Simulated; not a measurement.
**Two states of Mn2V4O7**

```yaml
crystal:
  lattice:
    - [0.13372, 4.19218, 4.40360]
    - [4.32822, -0.09437, 4.63170]
    - [4.21282, 4.30488, 0.02102]
  atoms:
    - { symbol: Mn, position: [0.00411, 0.00299, 0.99558] }
    - { symbol: Mn, position: [0.24400, 0.26099, 0.24913] }
    - { symbol: V, position: [0.64500, 0.62807, 0.60750] }
    - { symbol: V, position: [0.13229, 0.63868, 0.60296] }
    - { symbol: V, position: [0.63050, 0.61623, 0.13040] }
    - { symbol: V, position: [0.61928, 0.12487, 0.63548] }
    - { symbol: O, position: [0.38982, 0.39214, 0.37991] }
    - { symbol: O, position: [0.40366, 0.86325, 0.86446] }
    - { symbol: O, position: [0.86648, 0.41522, 0.85360] }
    - { symbol: O, position: [0.84104, 0.38792, 0.38544] }
    - { symbol: O, position: [0.87341, 0.86362, 0.86595] }
    - { symbol: O, position: [0.39145, 0.83606, 0.38721] }
    - { symbol: O, position: [0.86470, 0.86446, 0.40968] }
```

Level: r2SCAN, with U_eff = 5.98 eV on Mn d, U_eff = 6.56 eV on V d (all-electron-ortho-atomic projectors); 500 eV; 4×4×4 Γ-centred mesh; fermi-dirac occupations (width 0.046 eV); the program, fixed geometry.

State A: Mn1 up, Mn2 up, V3 down, V4 down, V5 down, V6 down (collinear spin). State B: Mn1 up, Mn2 down, V3 up, V4 down, V5 up, V6 down (collinear spin).

Which state is lower, and how do they differ?

State B is lower by 1.5 meV an atom at zero smearing.

```tsv
state	free energy (meV/atom)	largest moment in a small sphere (μB)	net moment (μB/cell)	gap on mesh (eV)	pressure (GPa)	largest force (eV/Å)
A	1.5	4.00	0.00	0.65	3.0	2.22
B	0.0	4.04	2.00	0.86	3.3	2.22
```

Origin: a cell with a point defect, so it need not be a known compound. Caveats: atoms or cell far from equilibrium.

Time and hardware: of two timed runs behind this (inputs of 13 atoms), the shorter took 4.6 min of wall time and the longer 5.3 min, on 2 threads (processor not recorded). The program was a development build.
